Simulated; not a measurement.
Is this LiGeN structure a true minimum?

The structure comes from a generated guess, relaxed at this level; another structure or a mixture of phases may lie lower.

These are results of DFT PBE, scalar-relativistic, plane waves, PAW, not measurements. Plane waves to 420 eV, a k mesh through Γ of 12×12×4 on the computed 6-atom cell and Gaussian smearing (0.02 eV); no spin polarisation.

The cell below (6 atoms, space group P6_3mc (No. 186)) is relaxed within its symmetry.

```xyz
6
Lattice="3.0157 0.0000 0.0000 -1.5078 2.6117 0.0000 0.0000 0.0000 9.4304" Properties=species:S:1:pos:R:3 pbc="T T T"
Li    1.5078    0.8706    7.6368
Li    0.0000    1.7411    2.9216
Ge    0.0000    0.0000    5.3444
Ge    0.0000    0.0000    0.6292
N     0.0000    1.7411    6.3420
N     1.5078    0.8706    1.6268
```

For the test a repeat of it with 12 atoms (edges 3.02, 5.22, 9.43 Å) was strained at random (σ = 1.5 % a component), the atoms were moved at random (σ = 0.10 Å), and all was relaxed again on a coarse 4×4×2 mesh (in the run’s order of axes) with 0.10 eV smearing, with no symmetry imposed.

Q: Is the structure stable against such a distortion?

A: It returns, within 1 meV/atom of the unmoved cell on that mesh and with the same symmetry when read at 0.1 Å (Cc at 0.01 Å, so small strains and shifts remain). No instability shows in this cell; modes of other wave vectors, which need another repeat, aren't tested.

Wall-clock times, where recorded: PBE single point (12 atoms), 9.2 s; PBE cell relaxation (2 runs, 6 to 12 atoms), 39 to 95 s each. They ran on one thread of Intel Xeon Platinum 8259CL (Skylake/Cascade Lake). The times give a sense of scale, and aren't a controlled comparison. The hosts were shared, and the program was a development build.
